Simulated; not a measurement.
Method: DFT PBE, scalar-relativistic, plane waves, PAW. All cells share a 420 eV cutoff and Γ-centred k meshes spaced about 0.3 Å⁻¹ or finer (0.25 for metals, 2π included). No spin polarisation.

Temperature and zero-point effects are left out.

Two forms of Sc₂Ga₄N were relaxed alike.

A.

```
CELL_PARAMETERS angstrom
3.22523 0.00000 0.00000
-1.61261 2.79313 0.00000
0.00000 0.00000 13.17434
ATOMIC_POSITIONS crystal
Sc 0.66667 0.33333 0.90807
Sc 0.33333 0.66667 0.09193
Ga 0.00000 0.00000 0.73222
Ga 0.66667 0.33333 0.57841
Ga 0.00000 0.00000 0.26778
Ga 0.33333 0.66667 0.42159
N 0.00000 0.00000 0.00000
```

B.

```
CELL_PARAMETERS angstrom
3.26249 0.00000 0.00000
-1.63124 2.82540 0.00000
0.00000 0.00000 26.53262
ATOMIC_POSITIONS crystal
Sc 0.33333 0.66667 0.45527
Sc 0.66667 0.33333 0.54473
Sc 0.33333 0.66667 0.04473
Sc 0.66667 0.33333 0.95527
Ga 0.00000 0.00000 0.29728
Ga 0.00000 0.00000 0.20272
Ga 0.66667 0.33333 0.13105
Ga 0.66667 0.33333 0.36895
Ga 0.00000 0.00000 0.79728
Ga 0.00000 0.00000 0.70272
Ga 0.33333 0.66667 0.63105
Ga 0.33333 0.66667 0.86895
N 0.00000 0.00000 0.50000
N 0.00000 0.00000 0.00000
```

Question: Which would you expect to be lower, and how large is the difference?

Answer: They are level within the accuracy (1 meV/atom apart, with A the lower in these runs). A has space group P-3m1 (No. 164), 17.0 Å³/atom and no gap on its mesh; B has space group P6_3/mmc (No. 194), 17.5 Å³/atom and no gap. In A, Sc has 3 N at 2.22 Å, 3 Ga at 2.97 Å and 9 Sc at 3.06–3.23 Å; Ga on its first site has 3 Ga at 2.75 Å, 3 Sc at 2.97 Å, 6 Ga at 3.23 Å and 1 N at 3.53 Å; N has 6 Sc at 2.22 Å, 6 N at 3.23 Å and 2 Ga at 3.53 Å; 1 more site not described. In B, around Sc lie 3 N at 2.23 Å, 3 Ga at 2.97 Å, 3 Sc at 3.03 Å and 6 Sc at 3.26 Å; around Ga on its first site lie 1 Ga at 2.51 Å, 3 Ga at 2.68 Å and 6 Ga at 3.26 Å; N is surrounded by 6 Sc at 2.23 Å; 1 more site not described. Both come from trial cells of a structure search, whose lowest cell (P-3m1, 16.9 Å³/atom) lies 34 meV/atom below the lower of the two.

The k mesh leaves some 4 meV/atom of noise in the energy of each metallic cell. Trial moments fell under 0.15 μB along the way in P-3m1 and P6_3/mmc; another start might hold them. With atoms moved at random, B (by 35 meV/atom) fell into a lower structure. A had no clear such test and can be a saddle point. Some types were kept out of the candidates beforehand, so the set may lack a known form.

Wall times with 7 to 14 atoms in the input, where recorded: PBE single point (4 runs), 11 to 20 s each; PBE cell relaxation (3 runs), 63 s to 3.1 min each. They ran on one thread of Intel Xeon 6975P-C (Granite Rapids). Launch command: `dft run input.yaml --threads 1 --pin off --max-ram 2560MiB --backend cpu --events-out ev --progress --plain --runs-dir out`. This isn't a like-for-like benchmark. The hosts were shared, so the times are rough. The program was a development build.
